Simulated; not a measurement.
**LaY₃O₆ (P-6m2)**

Theory: DFT PBE, scalar-relativistic, plane waves, PAW.

Plane waves to 420 eV, a k mesh through Γ of 6×6×6 on the computed 10-atom cell and Gaussian smearing (0.02 eV); no spin polarisation.

The structure is relaxed at this level of theory with its symmetry kept, and needn't be the ground state of this composition.

Space group P-6m2 (No. 187), hexagonal, a = 6.065 Å, c = 6.228 Å. Around La lie 6 O at 2.40 Å, 2 Y at 3.11 Å and 3 Y at 3.50 Å; Y on its first site is surrounded by 6 O at 2.34 Å and 2 La at 3.11 Å; around Y on its second site lie 6 O at 2.29 Å; around Y on its third site lie 6 O at 2.34 Å, 2 Y at 3.11 Å and 3 La at 3.50 Å; around O lie 3 Y at 2.29–2.34 Å and 1 La at 2.40 Å.

| Quantity | Value |
| --- | --- |
| Volume per atom | 19.84 Å³ |
| Formation energy from the elements' standard states (uncorrected) | -3.292 eV/atom |
| Kohn–Sham band gap | 1.86 eV |
| Orbital (Löwdin) character of the top 1 eV of the valence band | O 2p 90 % |
| Orbital (Löwdin) character of the lowest 1 eV of the conduction band | Y 4d 56 %, La 5d 20 %, Y 5s 10 % |
| Bader charge by site (e) | La (1 in the cell) 1.98, Y (1 in the cell) 2.13, Y (1 in the cell) 2.12, Y (1 in the cell) 2.12, O (6 in the cell) -1.39 |

Spin-orbit coupling is left out, which matters for the bands of heavy elements.

The cell was found from a structure generator's guess, not taken from experiment. Kohn–Sham gaps at this level usually fall short of measured ones. Löwdin shares on free-atom orbitals overweight diffuse shells in the empty bands.

Wall-clock times with 10 atoms in the input, where recorded: PBE cell relaxation, 29 s; PBE single point, 57 s. They ran on 4 threads of Intel Xeon at 2.7 GHz. Launch command: `dft run input.yaml --threads 4 --pin off --max-ram 8192MiB --backend cpu --events-out ev --progress --plain --runs-dir out`. Each time covers all that its run computed. The hosts were shared, and the program was a development build.
